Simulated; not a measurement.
All numbers below come from an electronic-structure code, DFT PBE, scalar-relativistic, plane waves, PAW. Settings: cutoff 420 eV, Γ-centred meshes spaced at most about 0.3 Å⁻¹, and about 0.25 Å⁻¹ or finer for metals (2π included), Gaussian smearing. No spin polarisation.

Each guess is relaxed in cell and atoms at zero pressure, on a coarse mesh first where it starts far from rest and then on a converged one. The steps can't lower the symmetry of the start, but it can rise. Energies are static (0 K, no zero-point motion).

Two unrelaxed guesses for Al2Te2O:

A.

```xyz
5
Lattice="4.0855 0.0000 0.0000 -2.0427 3.5381 0.0000 0.0000 0.0000 7.0300" Properties=species:S:1:pos:R:3 pbc="T T T"
Al    0.0000    2.3588    2.0387
Al    2.0428    1.1794    4.9913
Te    0.0000    2.3588    4.4992
Te    2.0428    1.1794    2.5308
O     0.0000    0.0000    0.0000
```

B.

```xyz
5
Lattice="4.5162 0.0000 0.0000 -2.2581 3.9112 0.0000 0.0000 0.0000 7.3013" Properties=species:S:1:pos:R:3 pbc="T T T"
Al    0.0000    0.0000    5.9140
Al    0.0000    0.0000    1.3872
Te    0.0000    2.6074    0.0000
Te    2.2581    1.3037    0.0000
O     0.0000    0.0000    0.0000
```

Question: Do they relax into the same structure? If not, which is lower?

Answer: No. A ends lower, by 0.43 eV/atom. A: P-3m1 at 20.3 Å³/atom → P-3m1 at 22.4 Å³/atom; B: P6/mmm at 25.8 Å³/atom → P6/mmm at 33.0 Å³/atom. Counting O or Te atoms around Al (for each partner element, those within 1.25 times its shortest distance or 1.15 times the sum of covalent radii, where it is the nearest in units of that sum or under 1.3; a plus sign parts groups by distance over the sum of covalent radii), the end of A has Al 3+3 and the end of B has Al 1. End of A. Conventional cell: a = 3.575 Å, c = 10.107 Å. Al is surrounded by 3 O at 2.37 Å and 3 Te at 2.70 Å; Te has 3 Al at 2.70 Å; O is surrounded by 6 Al at 2.37 Å. End of B. Conventional cell: a = 5.572 Å, c = 6.129 Å. Al is surrounded by 1 O at 1.69 Å, 1 Al at 2.76 Å, 1 Al at 3.37 Å and 6 Te at 3.63 Å; Te has 3 O at 3.22 Å, 3 Te at 3.22 Å and 6 Al at 3.63 Å; O is surrounded by 2 Al at 1.69 Å and 6 Te at 3.22 Å.

Ends held by symmetry can be saddle points. Weakly bound directions are ill-defined at this level, which has no dispersion term (P-3m1, P6/mmm), and this can change margins and order among such cells. These runs have no spin–orbit coupling, which can matter for Te.
